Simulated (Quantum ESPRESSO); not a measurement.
# MgSe (Pmmm) in Quantum ESPRESSO: convergence with k mesh

Aim: find how far k mesh must go before the results for MgSe settle, at PBEsol. This setting moves, with any that are tied to it; all else stays.

All numbers are computed with Quantum ESPRESSO 7.5; they aren't measurements. Logs are shortened: lines on timing, memory, paths and dates and some standing lists are left out, and cuts for length are marked.

**1. The structure**

It takes space group Pmmm (No. 47, orthorhombic). The conventional cell has a = 3.054 Å, b = 3.112 Å, c = 4.877 Å, α = 90.00°, β = 90.00°, γ = 90.00°. Mg (site symmetry mmm) has 4 Se at 2.89 Å and 4 Mg at 3.05 to 3.11 Å as nearest neighbours. Around Se (site symmetry mmm) lie 4 Mg at 2.89 Å and 4 Se at 3.05 to 3.11 Å.

The cell was built by a generator and needn't be a form met in nature.

**2. With k mesh 1 × 1 × 1**

The input, pw.in:

```
&CONTROL
  calculation = 'scf'
  prefix = 'pwscf'
  outdir = './tmp'
  pseudo_dir = './pseudo'
  tprnfor = .true.
  tstress = .true.
  disk_io = 'nowf'
/
&SYSTEM
  ibrav = 0
  nat = 2
  ntyp = 2
  ecutwfc = 45
  ecutrho = 360
  nbnd = 14
  occupations = 'smearing'
  smearing = 'mv'
  degauss = 0.00367493
/
&ELECTRONS
  conv_thr = 4d-10
  electron_maxstep = 120
  mixing_beta = 0.5
/
ATOMIC_SPECIES
Mg    24.3050 mg_pbesol_v1.4.uspp.F.UPF
Se    78.9710 se_pbesol_v1.uspp.F.UPF
CELL_PARAMETERS angstrom
   3.0541022600    0.0000000000    0.0000000000
   0.0000000000    3.1121116000    0.0000000000
   0.0000000000    0.0000000000    4.8771131200
ATOMIC_POSITIONS crystal
Mg     0.0000000000    0.0000000000    0.0000000000
Se     0.0000000000    0.5000000000    0.5000000000
K_POINTS automatic
1 1 1 0 0 0
```

Potentials or basis: GBRV 1.5 PBEsol.

On the command line:

```
OMP_NUM_THREADS=1 pw.x -in pw.in > pw.out
```

pw.out:

```text
This program is part of the open-source Quantum ESPRESSO suite
     for quantum simulation of materials; please cite
[... 9 lines left out ...]
     --------------------
     sticks:   dense  smooth     PW     G-vecs:    dense   smooth      PW
     Sum         973     485    121                36011    12803    1595

     Using Slab Decomposition

     bravais-lattice index     =            0
     lattice parameter (alat)  =       5.7714  a.u.
     unit-cell volume          =     312.8226 (a.u.)^3
     number of atoms/cell      =            2
     number of atomic types    =            2
     number of electrons       =        16.00
     number of Kohn-Sham states=           14
     kinetic-energy cutoff     =      45.0000  Ry
     charge density cutoff     =     360.0000  Ry
     scf convergence threshold =      4.0E-10
     mixing beta               =       0.5000
     number of iterations used =            8  plain     mixing
     Exchange-correlation= SLA  PW   PSX  PSC
                           (   1   4  10   8   0   0   0)

     celldm(1)=   5.771417  celldm(2)=   0.000000  celldm(3)=   0.000000
     celldm(4)=   0.000000  celldm(5)=   0.000000  celldm(6)=   0.000000

     crystal axes: (cart. coord. in units of alat)
               a(1) = (   1.000000   0.000000   0.000000 )
               a(2) = (   0.000000   1.018994   0.000000 )
               a(3) = (   0.000000   0.000000   1.596906 )

     reciprocal axes: (cart. coord. in units 2 pi/alat)
               b(1) = (  1.000000  0.000000  0.000000 )
               b(2) = (  0.000000  0.981360  0.000000 )
               b(3) = (  0.000000  0.000000  0.626211 )

     PseudoPot. # 1 for Mg read from file:
     mg_pbesol_v1.4.uspp.F.UPF
     Pseudo is Ultrasoft, Zval = 10.0
     Generated by new atomic code, or converted to UPF format
     Using radial grid of  821 points,  7 beta functions with:
                l(1) =   0
                l(2) =   0
                l(3) =   0
                l(4) =   1
                l(5) =   1
                l(6) =   2
[... 23 lines left out ...]

   Cartesian axes

     site n.     atom                  positions (alat units)
         1        Mg     tau(   1) = (   0.0000000   0.0000000   0.0000000  )
         2        Se     tau(   2) = (   0.0000000   0.5094970   0.7984528  )

     number of k points=     1  Marzari-Vanderbilt smearing, width (Ry)=  0.0037
                       cart. coord. in units 2pi/alat
        k(    1) = (   0.0000000   0.0000000   0.0000000), wk =   2.0000000

     Dense  grid:    36011 G-vectors     FFT dimensions: (  36,  36,  60)

     Smooth grid:    12803 G-vectors     FFT dimensions: (  25,  25,  40)

     Initial potential from superposition of free atoms

     starting charge      15.6997, renormalised to      16.0000
     Starting wfcs are    9 randomized atomic wfcs +    5 random wfcs

     Self-consistent Calculation

     iteration #  1     ecut=    45.00 Ry     beta= 0.50
     Davidson diagonalization with overlap
     ethr =  1.00E-02,  avg # of iterations =  4.0

     total energy              =    -168.23888147 Ry
     estimated scf accuracy    <       0.26459074 Ry
[... 8 lines left out ...]
     iteration #  3     ecut=    45.00 Ry     beta= 0.50
     Davidson diagonalization with overlap
     ethr =  1.45E-04,  avg # of iterations =  2.0
     Minimization algorithm failed to find Fermi energy: reverting to bisection
     Possible cause: smearing is larger than the electronic band-gap.

     total energy              =    -168.25552469 Ry
     estimated scf accuracy    <       0.02915503 Ry

     iteration #  4     ecut=    45.00 Ry     beta= 0.50
     Davidson diagonalization with overlap
     ethr =  1.45E-04,  avg # of iterations = 11.0
[... 81 lines left out ...]
     iteration # 16     ecut=    45.00 Ry     beta= 0.50
     Davidson diagonalization with overlap
     ethr =  2.58E-12,  avg # of iterations =  1.0

     End of self-consistent calculation

          k = 0.0000 0.0000 0.0000 (  1595 PWs)   bands (ev):

   -67.1886 -34.2459 -34.1097 -34.1042 -10.2596   0.5717   4.2034   4.5256
     4.5755  11.2833  11.7691  14.6058  17.2475  18.1478

     the Fermi energy is     4.5551 ev

!    total energy              =    -168.25655696 Ry
     estimated scf accuracy    <          2.8E-10 Ry
     smearing contrib. (-TS)   =      -0.00128217 Ry
     internal energy E=F+TS    =    -168.25527479 Ry

     The total energy is F=E-TS. E is the sum of the following terms:
     one-electron contribution =    -108.31069124 Ry
     hartree contribution      =      55.58586318 Ry
     xc contribution           =     -45.94532690 Ry
     ewald contribution        =     -69.58511982 Ry

     convergence has been achieved in  16 iterations

     Forces acting on atoms (cartesian axes, Ry/au):

     atom    1 type  1   force =     0.00000000    0.00000000    0.00000000
     atom    2 type  2   force =     0.00000000    0.00000000    0.00000000

     Total force =     0.000000     Total SCF correction =     0.000000

     Computing stress (Cartesian axis) and pressure

          total   stress  (Ry/bohr**3)                   (kbar)     P=      100.03
  -0.00382310   0.00000000   0.00000000         -562.40        0.00        0.00
   0.00000000   0.00230185   0.00000000            0.00      338.61        0.00
   0.00000000   0.00000000   0.00356128            0.00        0.00      523.88

=------------------------------------------------------------------------------=
   JOB DONE.
=------------------------------------------------------------------------------=
```

It took 10 s on 1 thread of Arm Neoverse V2, shared host; peak memory 0.16 GiB.

Results:

| Property | Result |
| --- | --- |
| Free energy | -2289.2471 eV |
| Pressure | 10.0 GPa |

**3. With k mesh 3 × 3 × 2**

pw.in: that of step 2 with these lines changed.

```diff
@@ -36,2 +36,2 @@
 K_POINTS automatic
-1 1 1 0 0 0
+3 3 2 0 0 0
```

Potentials or basis: GBRV 1.5 PBEsol.

On the command line:

```
OMP_NUM_THREADS=1 pw.x -in pw.in > pw.out
```

It took 9.5 s on 1 thread of Arm Neoverse V2, shared host; peak memory 0.16 GiB.

What came out:

| Property | Result |
| --- | --- |
| Free energy | -2292.0462 eV |
| Pressure | -4.6 GPa |
| Band gap on the k mesh | none (metal or under the smearing width) |

**4. With k mesh 4 × 4 × 3**

pw.in: that of step 3 with these lines changed.

```diff
@@ -36,2 +36,2 @@
 K_POINTS automatic
-3 3 2 0 0 0
+4 4 3 0 0 0
```

On the command line:

```
OMP_NUM_THREADS=1 pw.x -in pw.in > pw.out
```

Wall time 14 s (1 thread of Arm Neoverse V2, shared host); peak memory 0.17 GiB.

What came out:

```yaml
Free_energy: -2291.9662 eV
Pressure: -4.6 GPa
Band_gap_on_the_k_mesh: none (metal or under the smearing width)
```

**5. With k mesh 5 × 5 × 4**

pw.in: that of step 4 with these lines changed.

```diff
@@ -36,2 +36,2 @@
 K_POINTS automatic
-4 4 3 0 0 0
+5 5 4 0 0 0
```

On the command line:

```
OMP_NUM_THREADS=1 pw.x -in pw.in > pw.out
```

It took 14 s on 1 thread of Arm Neoverse V2, shared host; peak memory 0.17 GiB.

What came out:

| Item | Value |
| --- | --- |
| Free energy | -2291.7984 eV |
| Pressure | -2.3 GPa |
| Band gap on the k mesh | none (metal or under the smearing width) |

**6. With k mesh 7 × 7 × 4**

pw.in: that of step 5 with these lines changed.

```diff
@@ -36,2 +36,2 @@
 K_POINTS automatic
-5 5 4 0 0 0
+7 7 4 0 0 0
```

Potentials or basis: GBRV 1.5 PBEsol.

On the command line:

```
OMP_NUM_THREADS=1 pw.x -in pw.in > pw.out
```

It took 21 s on 1 thread of Arm Neoverse V2, shared host; peak memory 0.18 GiB.

The run converged. Its results:

```
Free energy            : -2291.6673 eV
Pressure               : -1.6 GPa
Band gap on the k mesh : none (metal or under the smearing width)
```

**7. With k mesh 8 × 8 × 5**

pw.in: that of step 6 with these lines changed.

```diff
@@ -36,2 +36,2 @@
 K_POINTS automatic
-7 7 4 0 0 0
+8 8 5 0 0 0
```

On the command line:

```
OMP_NUM_THREADS=1 pw.x -in pw.in > pw.out
```

Wall time 28 s (1 thread of Arm Neoverse V2, shared host); peak memory 0.19 GiB.

The run converged. Its results:

- Free energy: -2291.6726 eV
- Pressure: -2.1 GPa
- Band gap on the k mesh: none (metal or under the smearing width)

**8. With k mesh 9 × 9 × 6**

pw.in: that of step 7 with these lines changed.

```diff
@@ -36,2 +36,2 @@
 K_POINTS automatic
-8 8 5 0 0 0
+9 9 6 0 0 0
```

On the command line:

```
OMP_NUM_THREADS=1 pw.x -in pw.in > pw.out
```

It took 32 s on 1 thread of Arm Neoverse V2, shared host; peak memory 0.2 GiB.

Results (log left out):

- Free energy: -2291.6842 eV
- Pressure: -2.2 GPa
- Band gap on the k mesh: none (metal or under the smearing width)

**9. With k mesh 11 × 11 × 7**

pw.in: that of step 8 with these lines changed.

```diff
@@ -36,2 +36,2 @@
 K_POINTS automatic
-9 9 6 0 0 0
+11 11 7 0 0 0
```

Potentials or basis: GBRV 1.5 PBEsol.

On the command line:

```
OMP_NUM_THREADS=1 pw.x -in pw.in > pw.out
```

Run time: 45 s. Hardware: 1 thread of Arm Neoverse V2, shared host; peak memory 0.21 GiB.

The run converged. Its results:

| Quantity | Value |
| --- | --- |
| Free energy | -2291.7002 eV |
| Pressure | -2.2 GPa |
| Band gap on the k mesh | none (metal or under the smearing width) |

**10. With k mesh 13 × 13 × 8**

pw.in: that of step 9 with these lines changed.

```diff
@@ -36,2 +36,2 @@
 K_POINTS automatic
-11 11 7 0 0 0
+13 13 8 0 0 0
```

On the command line:

```
OMP_NUM_THREADS=1 pw.x -in pw.in > pw.out
```

Run time: 69 s. Hardware: 1 thread of Arm Neoverse V2, shared host; peak memory 0.25 GiB.

It converged, with:

* Free energy: -2291.7074 eV
* Pressure: -2.2 GPa
* Band gap on the k mesh: none (metal or under the smearing width)

**11. Summary**

| k mesh | energy less the tightest run, at zero smearing (meV/atom) | pressure (GPa) | SCF cycles | CPU time (s) | peak memory (GiB) |
| --- | --- | --- | --- | --- | --- |
| 1 × 1 × 1 | 1230.18 | 10.00 | 16 | 10 | 0.16 |
| 3 × 3 × 2 | -169.39 | -4.58 | 10 | 9.5 | 0.16 |
| 4 × 4 × 3 | -129.36 | -4.57 | 13 | 14 | 0.17 |
| 5 × 5 × 4 | -45.50 | -2.33 | 9 | 14 | 0.17 |
| 7 × 7 × 4 | 20.05 | -1.61 | 10 | 21 | 0.18 |
| 8 × 8 × 5 | 17.44 | -2.09 | 10 | 28 | 0.19 |
| 9 × 9 × 6 | 11.60 | -2.17 | 9 | 32 | 0.2 |
| 11 × 11 × 7 | 3.62 | -2.21 | 9 | 45 | 0.21 |
| 13 × 13 × 8 | 0.00 | -2.19 | 9 | 69 | 0.25 |

Against the tightest run, the pressure stays within 0.1 GPa from 9 × 9 × 6 on. Not settled before the last step: the energy (to 1 meV/atom). Meshes of other sizes hit other points, so gaps and Fermi surfaces needn't settle smoothly. The tightest run that finished is the yardstick and may itself not be fully converged.
